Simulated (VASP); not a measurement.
Runs of VASP 6.6.1 on SnPbS3. Symmetry: Pm-3m, No. 221, cubic system. The conventional cell has a = 5.680 Å, b = 5.680 Å, c = 5.680 Å, α = 90.00°, β = 90.00°, γ = 90.00°. Around Pb (site symmetry m-3m) lie 12 S at 4.02 Å. Sn (site symmetry m-3m) has 6 S at 2.84 Å as nearest neighbours. Around S (site symmetry 4/mmm) lie 2 Sn at 2.84 Å. The cell comes from a database or a generator and needn't be the stable form of this composition.

| cell | gap on the mesh (eV) | pressure (GPa) |
| --- | --- | --- |
| Pm-3m, 36.65 Å³/atom | none | (a) |
| Pm-3m, 25.02 Å³/atom | none | 0.7 |
| Pm-3m, 25.37 Å³/atom | none | -0.1 |
| Pm-3m, 27.28 Å³/atom | none | -3.6 |

Alike in all rows: task single point; level PBE; potentials or basis VASP PAW PBE potentials, release 64 (Pb_d, Sn_d, S); no spin polarisation; k mesh 4 × 4 × 4; cutoff (eV) 520; smearing gaussian 0.05 eV.

Fill in the values left out.

(a) -8.4.

A k mesh can miss the band edges, and the runs leave out spin-orbit coupling on Pb, Sn.

A gap of «none» marks a metal or a gap under the smearing width.

Timing: 4 timed runs behind this (PBE single point; inputs of 5 atoms) took 58 to 80 s of wall time each, on one MPI rank of AMD EPYC 7R43 (Zen 3). Launch command: `mpirun -np 1 vasp_std > vasp.out`. The hosts were shared with other jobs, which can slow a run.
